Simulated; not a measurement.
An input:

```yaml
crystal:
  lattice:
    - [3.484153664, 0.0, 0.0]
    - [-1.742076832, 3.0173655837, 0.0]
    - [0.0, 0.0, 5.5867162136]
  atoms:
    - { symbol: Gd, position: [0.3333333333, 0.6666666667, 0.25], spin: 7.214 }
    - { symbol: Gd, position: [0.6666666667, 0.3333333333, 0.75], spin: 7.214 }
hamiltonian:
  xc: lda
  pseudopotentials:
    kind: paw
    paw:
      Gd: "pseudopotentials/Gd.paw"
basis:
  ecutwfc: 420
  fft_grid_basis: typed
kpoints:
  mp_grid: { grid: [10, 10, 6], shift: [0, 0, 0] }
magnetization:
  spin_polarized: true
scf:
  occupations: { method: gaussian, width: 0.01 }
  lower_state_search: "off"
output:
  stress: true
```

Terminal output

```
Warning: the record states the generating functional pbe (its physics header spells it `PBE`), which answers neither for hamiltonian.xc's functional nor for the lda family's — results may be inconsistent (PPs are generated against a specific XC)
Engine: dft, aarch64-unknown-linux-gnu
Pseudopotentials: kind: paw
Pseudopotential: Gd, paw, valence charge 18, recommended cutoff 420 eV (normal) 
Functional definition: SPW92
  exchange = slater_x
  correlation = pw_c
Crystal: 2 atoms, lattice volume = 58.733 Å³
Basis set: ecut = 420 eV, 1117 PW (Γ)
Bands: 31, of which v1, the nominal top of the filled ones, is band 18 counted from 1 (17 counted from 0)
Symmetry: 24 space group operations
Space group: P63/mmc (ITA 194), of the structure as read, at distance tolerance 3.9e-5 Å
Magnetic group: BNS 194.263 (UNI 1493), of the structure as read, at distance tolerance 3.9e-5 Å
k-points: 56 of 600
Non-local potential: Gd, projectors of the file, l = 0: 3, l = 1: 2, l = 2: 2, l = 3: 3
PAW form: soft (Blöchl's): semilocal exchange-correlation on the pseudo side does not see the compensation charge
PAW frozen core: Gd, regenerated for the run's functional, and the local potential with it (the file was generated under x = pbe(κ = 0.804, μ = 0.2195149727645171), c = pbe(β = 0.06672455060314922))
PAW one-centre angular grid: Gd, 590 points (default); XC on 64 Gauss nodes
Initial density: superposition of atomic densities (chi_scale 0.1, normalization cell)
Starting moments: Σ|m| = 14.428 μB on 2 of 2 sites
Initial wavefunctions: pseudopotential atomic-orbital guess
Functional: x = slater, c = lda
SCF iter   1: F=—  HF=-18249.311580 eV  |F-HF|=—  |Δ(HF+E_count)|=         —  Δρ=3.05e-1 (↑2.35e-1 ↓3.05e-1)  dr2=2.85e0  dr2_m=3.92e1  M=15.877 μB ∫|m|=15.877 μB  β_m=1.00  ethr=3.10e-3  ⟨swp⟩=5.9  Hψ=12118  notcnv=0
spin=Collinear: Resta preconditioning applied to the charge; magnetization (m = ρ↑ − ρ↓) channel mixes plain (no charge-response kernel on spin).
SCF iter   2: F=—  HF=-18242.946149 eV  |F-HF|=—  |Δ(HF+E_count)|=    6.37e0  Δρ=1.54e-2 (↑1.38e-2 ↓1.54e-2)  dr2=1.21e-1  dr2_m=7.33e-2  M=14.745 μB ∫|m|=14.745 μB  β_m=0.30  ethr=3.10e-3  ⟨swp⟩=2.9  Hψ=8751  notcnv=0  defer=158
spin=Collinear: Kerker preconditioning applied to the charge; magnetization (m = ρ↑ − ρ↓) channel mixes plain (no charge-response kernel on spin).
SCF iter   3: F=—  HF=-18248.719966 eV  |F-HF|=—  |Δ(HF+E_count)|=    5.77e0  Δρ=3.80e-2 (↑5.51e-3 ↓3.80e-2)  dr2=8.24e-1  dr2_m=1.93e-1  M=15.450 μB ∫|m|=15.450 μB  β_m=1.00  ethr=3.36e-4  ⟨swp⟩=3.2  Hψ=8705  notcnv=0  defer=175
SCF iter   4: F=—  HF=-18250.700098 eV  |F-HF|=—  |Δ(HF+E_count)|=    1.98e0  Δρ=4.30e-2 (↑9.65e-3 ↓4.30e-2)  dr2=9.49e-1  dr2_m=2.48e-1  M=14.441 μB ∫|m|=14.441 μB  β_m=0.30  ethr=3.36e-4  ⟨swp⟩=3.1  Hψ=8086  notcnv=0  defer=175
SCF iter   5: F=—  HF=-18252.257979 eV  |F-HF|=—  |Δ(HF+E_count)|=    1.56e0  Δρ=9.36e-3 (↑9.32e-3 ↓9.36e-3)  dr2=2.10e-3  dr2_m=4.62e-2  M=14.990 μB ∫|m|=14.990 μB  β_m=1.00  ethr=3.36e-4  ⟨swp⟩=2.5  Hψ=8027  notcnv=0  defer=178
SCF iter   6: F=—  HF=-18252.875069 eV  |F-HF|=—  |Δ(HF+E_count)|=   6.17e-1  Δρ=1.91e-3 (↑8.48e-4 ↓1.91e-3)  dr2=3.19e-3  dr2_m=5.73e-4  M=14.980 μB ∫|m|=14.980 μB  β_m=1.00  ethr=5.84e-6  ⟨swp⟩=2.8  Hψ=7841  notcnv=0  defer=178
SCF iter   7: F=—  HF=-18253.249639 eV  |F-HF|=—  |Δ(HF+E_count)|=   3.75e-1  Δρ=1.20e-3 (↑1.20e-3 ↓7.76e-4)  dr2=2.38e-4  dr2_m=3.67e-4  M=14.940 μB ∫|m|=14.940 μB  β_m=0.30  ethr=5.84e-6  ⟨swp⟩=2.6  Hψ=8012  notcnv=0  defer=175
SCF iter   8: F=—  HF=-18253.450554 eV  |F-HF|=—  |Δ(HF+E_count)|=   2.01e-1  Δρ=2.73e-3 (↑1.04e-3 ↓2.73e-3)  dr2=6.30e-3  dr2_m=6.07e-4  M=14.987 μB ∫|m|=14.987 μB  β_m=1.00  ethr=6.62e-7  ⟨swp⟩=2.6  Hψ=7692  notcnv=0  defer=175
SCF iter   9: F=—  HF=-18253.545629 eV  |F-HF|=—  |Δ(HF+E_count)|=   9.51e-2  Δρ=2.00e-3 (↑1.43e-3 ↓2.00e-3)  dr2=5.53e-3  dr2_m=6.11e-5  M=14.990 μB ∫|m|=14.990 μB  β_m=1.00  ethr=6.62e-7  ⟨swp⟩=2.5  Hψ=7282  notcnv=0  defer=175
SCF iter  10: F=—  HF=-18253.597449 eV  |F-HF|=—  |Δ(HF+E_count)|=   5.18e-2  Δρ=1.54e-3 (↑1.17e-3 ↓1.54e-3)  dr2=3.58e-3  dr2_m=2.34e-5  M=14.990 μB ∫|m|=14.990 μB  β_m=0.30  ethr=6.62e-7  ⟨swp⟩=2.0  Hψ=6575  notcnv=0  defer=175
Mixer restart at iter 10: flushing history
spin-set hold released at iteration 10 (site moments contracting): the magnetisation degrees of freedom join the quasi-Newton model from the next iteration; the mixer history was flushed
SCF iter  11: F=—  HF=-18253.624239 eV  |F-HF|=—  |Δ(HF+E_count)|=   2.68e-2  Δρ=7.37e-4 (↑6.32e-4 ↓7.37e-4)  dr2=9.17e-4  dr2_m=9.20e-6  M=14.989 μB ∫|m|=14.989 μB  β_m=0.65  ethr=6.62e-7  ⟨swp⟩=2.0  Hψ=6589  notcnv=0  defer=175
SCF iter  12: F=—  HF=-18253.654255 eV  |F-HF|=—  |Δ(HF+E_count)|=   3.00e-2  Δρ=2.76e-3 (↑1.33e-3 ↓2.76e-3)  dr2=8.17e-3  dr2_m=3.04e-4  M=14.990 μB ∫|m|=14.990 μB  β_m=0.49  ethr=6.62e-7  ⟨swp⟩=2.7  Hψ=8074  notcnv=0  defer=175
SCF iter  13: F=—  HF=-18253.651309 eV  |F-HF|=—  |Δ(HF+E_count)|=   2.95e-3  Δρ=4.30e-4 (↑1.51e-4 ↓4.30e-4)  dr2=1.97e-4  dr2_m=1.38e-5  M=14.990 μB ∫|m|=14.990 μB  β_m=0.74  ethr=6.62e-7  ⟨swp⟩=3.1  Hψ=8774  notcnv=0  defer=174
SCF iter  14: F=—  HF=-18253.651240 eV  |F-HF|=—  |Δ(HF+E_count)|=   6.88e-5  Δρ=9.27e-5 (↑8.57e-5 ↓9.27e-5)  dr2=2.36e-5  dr2_m=4.15e-7  M=14.990 μB ∫|m|=14.990 μB  β_m=0.80  ethr=5.46e-7  ⟨swp⟩=2.0  Hψ=5518  notcnv=0  defer=174
SCF iter  15: F=—  HF=-18253.651241 eV  |F-HF|=—  |Δ(HF+E_count)|=   8.03e-7  Δρ=7.62e-5 (↑2.30e-5 ↓7.62e-5)  dr2=1.90e-6  dr2_m=8.55e-7  M=14.990 μB ∫|m|=14.990 μB  β_m=0.90  ethr=6.56e-8  ⟨swp⟩=2.2  Hψ=5272  notcnv=0  defer=174
SCF iter  16: F=—  HF=-18253.651243 eV  |F-HF|=—  |Δ(HF+E_count)|=   1.68e-6  Δρ=5.56e-6 (↑5.36e-6 ↓5.56e-6)  dr2=2.23e-8  dr2_m=9.53e-9  M=14.990 μB ∫|m|=14.990 μB  β_m=0.95  ethr=2.78e-10  ⟨swp⟩=3.6  Hψ=12645  notcnv=0
SCF iter  17: F=-18253.651243 eV  HF=-18253.651243 eV  |F-HF|=5.16e-9  |Δ(HF+E_count)|=   2.68e-8  Δρ=3.46e-6 (↑1.05e-6 ↓3.46e-6)  dr2=1.05e-8  dr2_m=9.87e-10  M=14.990 μB ∫|m|=14.990 μB  ethr=6.19e-11  ⟨swp⟩=3.4  Hψ=8157  notcnv=0
SCF 1 converged in 17 iterations: F = -18253.651243 eV  dr2 = 1.05e-8
SCF converged after 17 iterations
Magnetization: 14.9896 μB (25.4948 up, 10.5052 down)
Absolute magnetization: 14.9896 μB (∫|ρ↑−ρ↓|)
Spin contamination: 0.0117 ħ² per cell (⟨S²⟩ above its minimum at these occupations)
Per-site moments (μB) at R_I (Å): [(7.260610021520334, 1.4199405099379734), (7.260610021520334, 1.4199405099379734)]
Free energy (F): -18253.651243 eV
Harris-Foulkes:  -18253.651243 eV  (|F-HF|=5.16e-9)
Internal energy: -18253.650897 eV  (E = F + TS)
E sigma→0 (E₀):  -18253.651070 eV
Entropy (-TS):   -0.000346 eV (-0.173 meV/atom)
Fermi energy:    13.656571 eV
--- Per-component energies (eV) ---
  E_band       = -3.767741
  E_kinetic    = 809.617763
  E_local      = -3991.140114  (includes V_loc(G=0)·N_el)
  E_nonlocal   = 594.292980
  E_hartree    = 1654.390964
  E_xc         = -463.059509
  E_vxc        = -505.570142  (∫ρ·V_xc dr)
  E_paw        = -12493.023314  (= ΣΔE_a)
  E_vpaw       = -219.757903  (= ΣTr[D̂ρ^β])
  E_aug_tail   = 0.000000  (compensation charges beyond the density's cutoff)
  E_ewald      = -4367.287735
  E_core_change = 2.558066  (= ΣΔE_core)
  E_smearing   = -0.000346  (= −TS)
  E_closure    = -0.000000  (closes the sum)
  Σ components = -18253.651243   (vs F -18253.651243, Δ=0.00e0)
--- Stress (GPa, compression-positive) ---
        0.101565       0.000000       0.000000
       -0.000000       0.101565       0.000000
        0.000000       0.000000      -0.051912
  P = ⅓ Tr σ = 0.0504 GPa (0.504 kbar)
```

Command:

```sh
dft run input.yaml --threads 2 --pin off --max-ram 5120MiB --backend cpu --events-out ev --progress --plain --runs-dir out
```

On 2 threads of Arm Neoverse V1 (shared host) this took about 10 s of wall time and 19 s of CPU time, with 0.4 GiB at the peak.

The f occupation was not exhaustively searched.
